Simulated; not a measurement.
The cell was built from the WC type and relaxed in the same program, and has space group P-6m2; it needn't be a known or the stable phase.

SbAs: DFT, PBE, PAW with the program's default frozen-core files, scalar-relativistic.

Command: `dft run input.yaml --threads 1 --pin off --max-ram 2048MiB --backend cpu --events-out ev --progress --plain --runs-dir out` The run took 54 s on 1 thread of Arm Neoverse N1, with other jobs on the host.

```yaml
crystal:
  lattice:
    - [3.9099499837, 0.0, 0.0]
    - [-1.9549749919, 3.3861160134, 0.0]
    - [0.0, 0.0, 3.7993232467]
  atoms:
    - { symbol: Sb, position: [0.0, 0.0, 0.0] }
    - { symbol: As, position: [0.3333333333, 0.6666666667, 0.5] }
kpoints:
  mp_grid: { grid: [13, 13, 12] }
  band_path:
    path:
      - [0.0, 0.0, 0.0]
      - [0.5, 0.0, 0.0]
      - [0.3333333333, 0.3333333333, 0.0]
      - [0.0, 0.0, 0.0]
      - [0.0, 0.0, 0.5]
      - [0.5, 0.0, 0.5]
      - [0.3333333333, 0.3333333333, 0.5]
      - [0.0, 0.0, 0.5]
      - [0.5, 0.0, 0.5]
    npoints: 14
scf:
  occupations: { method: fermi_dirac, width: 0.03 }
hamiltonian:
  xc: pbe
  pseudopotentials: { kind: paw }
output:
  forces: true
  stress: true
  eigenvalues: true
  efg: { contact_densities: true }
  populations: true
  bader: true
  dos: { projected: true, de: 0.2, e_range: [-14, 8] }
  write_density: true
  write_potential: true
  elf: true
  volumetric_format: npy
```

Output:

```
Sb: output.efg is read without spin–orbit coupling, which moves field gradients at and beside such atoms by some per cent and up to a factor of two; PAW files take it under magnetization.noncollinear and magnetization.spin_orbit
Engine: dft
Pseudopotentials: kind: paw
Pseudopotential: Sb, paw, valence charge 15, recommended cutoff 420 eV (normal)
Pseudopotential: As, paw, valence charge 15, recommended cutoff 420 eV (normal)
Functional definition: PBE
  parameter kappa = 0.804
  parameter beta = 0.06672455060314922
  exchange = pbe_x(kappa = kappa, mu = beta*pi^2/3)
  correlation = pbe_c(beta = beta)
Crystal: 2 atoms, lattice volume = 50.301 Å³
Basis set: ecut = 420 eV, 1009 PW (Γ), exchange–correlation on 54×54×54 points (8 copies of the dense FFT grid, shifted against one another)
Bands: 19, of which v1, the nominal top of the filled ones, is band 15 counted from 1 (14 counted from 0)
Symmetry: 12 space group operations
Space group: P-6m2 (ITA 187), of the structure as read, at distance tolerance 3.7e-5 Å
k-points: 147 of 2028 (time reversal used)
Non-local potential: Sb, projectors of the file, l = 0: 2, l = 1: 2, l = 2: 2, l = 3: 2
Non-local potential: As, projectors of the file, l = 0: 2, l = 1: 2, l = 2: 3, l = 3: 1
PAW form: soft (Blöchl's): semilocal exchange-correlation on the pseudo side does not see the compensation charge
PAW one-centre angular grid: Sb, 590 points (default); XC on 64 Gauss nodes
PAW one-centre angular grid: As, 590 points (default); XC on 64 Gauss nodes
Initial density: superposition of atomic densities (neutral atoms: chi_scale 0, normalization atom), corrected by the library's trained network
Initial wavefunctions: pseudopotential atomic-orbital guess
Functional: x = pbe(κ = 0.804, μ = 0.2195149727645171), c = pbe(β = 0.06672455060314922)
SCF iter   1: F=—  HF=-11340.251225 eV  |F-HF|=—  |Δ(HF+E_count)|=         —  Δρ=2.40e-3  dr2=2.28e-3  ethr=1.77e-3  ⟨swp⟩=6.1  Hψ=14134  notcnv=0
preconditioner: auto → Kerker (q_TF=auto, 2.503 Å⁻¹)  [metal: Δε(μ)=0.004 eV  Ē_g=9.234 eV  σ=0.030 eV  W_gap=0.04  n_scr=20 (ndim 8)  ℏωp=16.6 eV  f_vac=0.000  D(μ)=0.84/eV (n_scr^D=2)]
SCF iter   2: F=—  HF=-11340.251113 eV  |F-HF|=—  |Δ(HF+E_count)|=   1.12e-4  Δρ=1.44e-3  dr2=8.21e-4  ethr=7.59e-6  ⟨swp⟩=2.0  Hψ=5084  notcnv=0
SCF iter   3: F=—  HF=-11340.251631 eV  |F-HF|=—  |Δ(HF+E_count)|=   5.19e-4  Δρ=4.61e-4  dr2=7.16e-5  ethr=2.74e-6  ⟨swp⟩=2.0  Hψ=4764  notcnv=0
SCF iter   4: F=—  HF=-11340.251598 eV  |F-HF|=—  |Δ(HF+E_count)|=   3.38e-5  Δρ=2.06e-4  dr2=1.47e-5  ethr=2.39e-7  ⟨swp⟩=2.1  Hψ=4737  notcnv=0
SCF iter   5: F=—  HF=-11340.251594 eV  |F-HF|=—  |Δ(HF+E_count)|=   3.88e-6  Δρ=4.53e-5  dr2=1.46e-6  ethr=4.91e-8  ⟨swp⟩=2.0  Hψ=4253  notcnv=0
SCF iter   6: F=—  HF=-11340.251594 eV  |F-HF|=—  |Δ(HF+E_count)|=   3.49e-7  Δρ=4.23e-5  dr2=5.37e-7  ethr=4.85e-9  ⟨swp⟩=2.0  Hψ=4999  notcnv=0
SCF iter   7: F=-11340.251594 eV  HF=-11340.251594 eV  |F-HF|=7.79e-9  |Δ(HF+E_count)|=   3.24e-7  Δρ=9.27e-6  dr2=3.65e-8  ethr=3.33e-10  ⟨swp⟩=6.4  Hψ=17667  notcnv=0
SCF 1 converged in 7 iterations: F = -11340.251594 eV  dr2 = 3.65e-8
  greatest PAW one-centre occupation: 0.999 electrons in one spin orbital (limit 2), on the As atom at site 1 (counted from 0), in its partial waves of l = 2
NSCF: frozen V_eff on 113 k-points
SCF converged after 7 iterations
Free energy (F): -11340.251594 eV
Harris-Foulkes:  -11340.251594 eV  (|F-HF|=7.79e-9)
Internal energy: -11340.248906 eV  (E = F + TS)
E sigma→0 (E₀):  -11340.250250 eV
Entropy (-TS):   -0.002688 eV (-1.344 meV/atom)
Fermi energy:    10.497823 eV
--- Per-component energies (eV) ---
  E_band       = -391.794677
  E_kinetic    = 308.559999
  E_local      = -3205.909844  (includes V_loc(G=0)·N_el)
  E_nonlocal   = -309.207874
  E_hartree    = 1624.996421
  E_xc         = -217.476143
  E_vxc        = -175.185003  (∫ρ·V_xc dr)
  E_paw        = -6409.150015  (= ΣΔE_a)
  E_vpaw       = -260.051344  (= ΣTr[D̂ρ^β])
  E_aug_tail   = 0.000006  (compensation charges beyond the density's cutoff)
  E_ewald      = -3132.061456
  E_smearing   = -0.002688  (= −TS)
  E_closure    = -0.000000  (closes the sum)
  Σ components = -11340.251594   (vs F -11340.251594, Δ=0.00e0)
--- Forces (eV/Å), atoms counted from 1 ---
  atom   1  Sb     0.00000000     0.00000000     0.00000000
  atom   2  As    -0.00000000     0.00000000     0.00000000
  max |Σ_I F_I| component: 9.25e-18 eV/Å
--- Stress (GPa, compression-positive) ---
        0.046284       0.000000       0.000000
        0.000000       0.046284       0.000000
        0.000000       0.000000       0.021751
  P = ⅓ Tr σ = 0.0381 GPa (0.381 kbar)
--- PAW observables at the nuclei: V_zz in 10²¹ V/m², potentials from the cell's mean, atoms counted from 1 ---
  atom   1  Sb V_zz =    +3.876094   η = 0.0000   by run symmetry: allowed
            electrostatic potential = -8409.360842 V   contact ρ = 1350141.913177 e/Å³
  atom   2  As V_zz =    +4.116824   η = 0.0000   by run symmetry: allowed
            electrostatic potential = -4516.858941 V   contact ρ = 235523.994265 e/Å³
--- Band table (eV; the first three rows and the last of 147) ---
  k-point 0: bands = ["-25.2673", "-25.2603", "-25.2603", "-25.2408", "-25.2408", "-18.8347", "-18.8161", "-18.8161", "-18.8106", "-18.8106", "-3.0245", "4.8798", "7.6057", "9.1810", "9.1810", "12.7449", "12.7449", "14.0735", "16.6616"]
  k-point 1: bands = ["-25.2671", "-25.2603", "-25.2603", "-25.2408", "-25.2408", "-18.8334", "-18.8160", "-18.8160", "-18.8110", "-18.8110", "-2.9556", "4.4335", "7.9449", "9.2449", "9.2449", "12.7508", "12.7508", "14.3580", "16.3489"]
  k-point 2: bands = ["-25.2666", "-25.2604", "-25.2604", "-25.2408", "-25.2408", "-18.8299", "-18.8158", "-18.8158", "-18.8120", "-18.8120", "-2.7496", "3.4920", "8.5990", "9.4334", "9.4334", "12.7494", "12.7494", "14.9906", "15.7924"]
  k-point 146: bands = ["-25.2638", "-25.2614", "-25.2612", "-25.2400", "-25.2396", "-18.8235", "-18.8211", "-18.8096", "-18.8079", "-18.8054", "0.4581", "2.1082", "5.3462", "5.4006", "8.0047", "8.1284", "15.7765", "16.2806", "19.1097"]
--- Löwdin populations: 2 sites ---
  site symbol       q [e]
     0     Sb     14.6675
     1     As     15.2470
  spilling = 0.002848 (of n_electrons = 30.000000)
--- Bader charges: 2 sites ---
  site symbol  charge [e]  shift [e]
     0     Sb      0.3749     0.0000
     1     As     -0.3749     0.0000
  estimated error of the sums over rays = 3.5e-4 e
```

populations.tsv:

```
# site	symbol	l	j	q
# orbitals = lowdin
# n_electrons = 30.000000
# spilling = 0.002848
0	Sb	0_5S	-	1.826883
0	Sb	1_5P	-	2.842759
0	Sb	2_4D	-	9.997889
1	As	0_4S	-	1.842200
1	As	1_4P	-	3.405525
1	As	2_3D	-	9.999316
```

bader_charges.tsv:

```
# site	symbol	x_ang	y_ang	z_ang	partial_charge_e	electrons	volume_ang3	relative_density_drop	shared_charge_e	partial_wave_shift_e
# quadrature_error_electrons = 3.5e-4
0	Sb	0.0000	0.0000	0.0000	0.37492	50.62508	25.86	-	0.37492	0.00000
1	As	0.0000	2.2574	1.8997	-0.37492	33.37492	24.44	-	-0.37492	0.00000
```
